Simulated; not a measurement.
Rb₂O in the antifluorite structure, relaxed with r2SCAN in a PAW code. It is cubic, Fm-3m (No. 225); conventional cell a = 6.749 Å, 25.62 Å³ an atom. O is surrounded by 8 Rb at 2.92 Å; Rb is surrounded by 4 O at 2.92 Å.

The axes x, y and z are those of this cell:
```
CELL_PARAMETERS angstrom
0.00000 3.37467 3.37467
3.37467 0.00000 3.37467
3.37467 3.37467 0.00000
ATOMIC_POSITIONS crystal
O 0.00000 0.00000 0.00000
Rb 0.25000 0.25000 0.25000
Rb 0.75000 0.75000 0.75000
```

Unstrained: PBE gives an indirect gap of 1.487 eV, from X to Γ; the least direct gap is 2.147 eV at Γ. The r2SCAN gap is indirect, 1.821 eV (X to Γ), below the direct gap of 2.475 eV at Γ. HSE06 gives an indirect gap of 2.681 eV, from X to Γ; the least direct gap is 3.355 eV at Γ. Meshes: PBE 6×6×6, r2SCAN 6×6×6, HSE06 4×4×4. Strains are changes of length per length, and xy shears are angles. After each strain the atoms were relaxed again with r2SCAN within the symmetry that the strain leaves, so tilts or polar shifts that break it weren't tested; points keep the names that they have in the unstrained zone. No spin polarisation and no zero-point or thermal motion.

Question: Apply uniaxial -1.17 % along z, other directions held. How far does the gap move, against the unstrained cell?

Answer: PBE: the gap goes from 1.487 to 1.516 eV (+0.029 eV). r2SCAN: the gap goes from 1.821 to 1.852 eV (+0.031 eV). HSE06: the gap goes from 2.681 to 2.716 eV (+0.035 eV). The r2SCAN energy rises by 0.7 meV an atom.

Question: Estimate what xy shear, engineering strain (angle) +3.04 % does to the gap.

Answer: PBE: the gap goes from 1.487 to 1.485 eV (-0.002 eV). r2SCAN: the gap goes from 1.821 to 1.820 eV (-0.001 eV). HSE06: the gap goes from 2.681 to 2.674 eV (-0.007 eV). The r2SCAN energy rises by 0.4 meV an atom.

Question: Apply isotropic -1.58 % on every length. How far does the gap move, against the unstrained cell?

Answer: PBE: the gap goes from 1.487 to 1.644 eV (+0.157 eV). r2SCAN: the gap goes from 1.821 to 1.981 eV (+0.160 eV). HSE06: the gap goes from 2.681 to 2.864 eV (+0.183 eV). The r2SCAN energy rises by 5.3 meV an atom.

The meshes of the hybrids are coarse, so their gaps aren't converged to the digits shown.

Cost: 15 timed runs behind this (inputs of 3 atoms) needed 0.66 to 43 s of wall time each (median 5 s), on 2 to 4 threads of Arm Neoverse V1 (where recorded). Among them: PBE single point (3 runs), 0.66 to 1.4 s each on 4 threads; r2SCAN single point (4 runs), 1.6 to 5 s each on 2 to 4 threads; PBE band structure, 3.2 s on 2 threads; PBE relaxation, 9.9 s on 2 threads; r2SCAN relaxation, 11 s on 2 threads; HSE06 single point (4 runs), 14 to 43 s each on 2 to 4 threads. This isn't a like-for-like benchmark. Some hosts were shared, so the times are rough. The program was a development build.
